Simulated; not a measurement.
An ordered 8-atom cell of In4AsN3 on the zincblende lattice: a band-structure calculation (PBE). Cell and atoms come from a relaxation with r2SCAN.

```yaml
crystal:
  lattice:
    - [3.7041255822, 0.0, 0.0]
    - [0.0, 7.5346670992, 0.0]
    - [0.0, 0.0, 5.2061821619]
  atoms:
    - { symbol: "N", position: [0.0, 0.2278736593, 0.0030483378] }
    - { symbol: In, position: [0.5, 0.2164819567, 0.7750321168] }
    - { symbol: "N", position: [0.5, 0.0, 0.5023555122] }
    - { symbol: In, position: [0.0, 0.0, 0.2727156664] }
    - { symbol: "N", position: [0.0, 0.7721263407, 0.0030483378] }
    - { symbol: In, position: [0.5, 0.7835180433, 0.7750321168] }
    - { symbol: As, position: [0.5, 0.5, 0.5037047125] }
    - { symbol: In, position: [0.0, 0.5, 0.1650631999] }
kpoints:
  mp_grid: { grid: [8, 4, 6] }
  band_path:
    path:
      - [[0.0, 0.0, 0.0], [0.5, 0.0, 0.0], [0.5, 0.5, 0.0], [0.0, 0.5, 0.0], [0.0, 0.0, 0.0], [0.0, 0.0, 0.5], [0.5, 0.0, 0.5], [0.5, 0.5, 0.5], [0.0, 0.5, 0.5], [0.0, 0.0, 0.5]]
      - [[0.5, 0.0, 0.0], [0.5, 0.0, 0.5]]
      - [[0.0, 0.5, 0.0], [0.0, 0.5, 0.5]]
      - [[0.5, 0.5, 0.0], [0.5, 0.5, 0.5]]
    npoints: 10
hamiltonian:
  xc: pbe
scf:
  occupations: { method: fermi_dirac, width: 0.02 }
  n_extra_bands: 6
output:
  forces: true
  stress: true
  eigenvalues: true
```

The output follows, shortened, with numbered blanks.
```
Pseudopotential: N, paw, valence charge 5, recommended cutoff 420 eV (normal)
Pseudopotential: In, paw, valence charge 13, recommended cutoff 420 eV (normal)
Pseudopotential: As, paw, valence charge 15, recommended cutoff 420 eV (normal)
Functional definition: PBE
Crystal: 8 atoms, lattice volume = 145.301 Å³
Basis set: ecut = 420 eV, 2865 PW (Γ)
Bands: 47, of which v1, the nominal top of the filled ones, is band 41 counted from 1 (40 counted from 0)
[1]
SCF 1 converged in 9 iterations: F = -28398.235915 eV  dr2 = 5.78e-8
SCF converged after 9 iterations
Free energy (F): -28398.235915 eV
Internal energy: -28398.233345 eV  (E = F + TS)
E sigma→0 (E₀):  -28398.234630 eV
Entropy (-TS):   -0.002569 eV (-0.321 meV/atom)
[2]
--- Per-component energies (eV) ---
  E_band       = -300.831188
  E_kinetic    = 1464.247186
  E_local      = -6893.217076
  E_nonlocal   = 941.261501
  E_hartree    = 2969.788118
  E_xc         = -1117.525667
  E_vxc        = -702.134313
  E_paw        = -18844.338942
  E_vpaw       = -1050.565255
  E_ewald      = -6918.448836
  E_smearing   = -0.002569
--- Forces (eV/Å), atoms counted from 1 ---
  atom   1  N       0.00000      0.00013      0.01456
  atom   2  In      0.00000    -0.00381      0.02693
  atom   3  N       0.00000      0.00000    -0.05745
  atom   4  In      0.00000      0.00000      0.02489
  atom   5  N       0.00000    -0.00013      0.01456
  atom   6  In      0.00000      0.00381      0.02693
  atom   7  As      0.00000      0.00000      0.09114
  atom   8  In      0.00000      0.00000    -0.14156
--- Stress (GPa, compression-positive) ---
[3]
--- Band table (eV; the first three rows and the last of 60) ---
[4]
```

The rows of the band table are 0: (0, 0, 0) = Γ, 1: (0, 0, 1/6), 2: (0, 0, 1/3), 59: (-1/2, -1/2, -1/2) = R.

Task: Fill in the blanks. They hold the stress, the Fermi energy and the band table, the symmetry found.

Result:
```
[1]
Symmetry: 4 space group operations
Space group: Pmm2 (ITA 25)
[2]
Fermi energy:    10.090319 eV
[3]
        2.819268       0.000000       0.000000
        0.000000       3.444033       0.000000
        0.000000       0.000000       3.585645
  P = ⅓ Tr σ = 3.2830 GPa (32.830 kbar)
[4]
  k-point 0: bands = […, 6.7278, 7.7640, 8.2928, 8.4030, 9.0097, 9.0810, 10.1188, 11.0665, 12.9908, 12.9927, …]
  k-point 1: bands = […, 7.1276, 7.6625, 7.7708, 8.2029, 8.9418, 9.8596, 10.0851, 11.1821, 12.3627, 13.0673, …]
  k-point 2: bands = […, 7.7841, 7.8223, 7.8531, 7.9264, 8.6563, 10.0349, 10.9377, 11.4091, 11.4238, 13.1712, …]
  k-point 59: bands = […, 6.6758, 6.8619, 7.4256, 7.5531, 7.7209, 7.8245, 11.8101, 13.0982, 13.3891, 13.8703, …]
```
The trailing digits, and the zero of the energies, depend on the potentials and thresholds.

PBE gives no gap: the lowest nominally empty band dips 0.27 eV below the top of the last filled one (its bottom at Γ–X (0.20 of the way from Γ), the top at Y), so the cell is a metal or semimetal at this level. The gap is the least over the mesh and the extra points. The mean pressure at these positions is +3.28 GPa, compression counted positive. The largest force is 0.14 eV/Å.

Run as `dft run input.yaml --threads 4 --pin off --max-ram 6451MiB --backend cpu --events-out ev --progress --plain --runs-dir out`. It took 40 s on 4 threads of Intel(R) Xeon(R) Processor @ 2.50GHz (Skylake/Cascade Lake), with other jobs on the host, load about 0.9 per core; peak host memory 0.78 GiB.

No spin polarisation and no zero-point or thermal motion; the cell was built from a prototype and may be hypothetical.

Spin-orbit coupling is left out, which matters wherever the heavy atoms make up the band edges.

Where bands overlap, v1 and c1 are numbered by the electron count and aren't everywhere filled or empty.
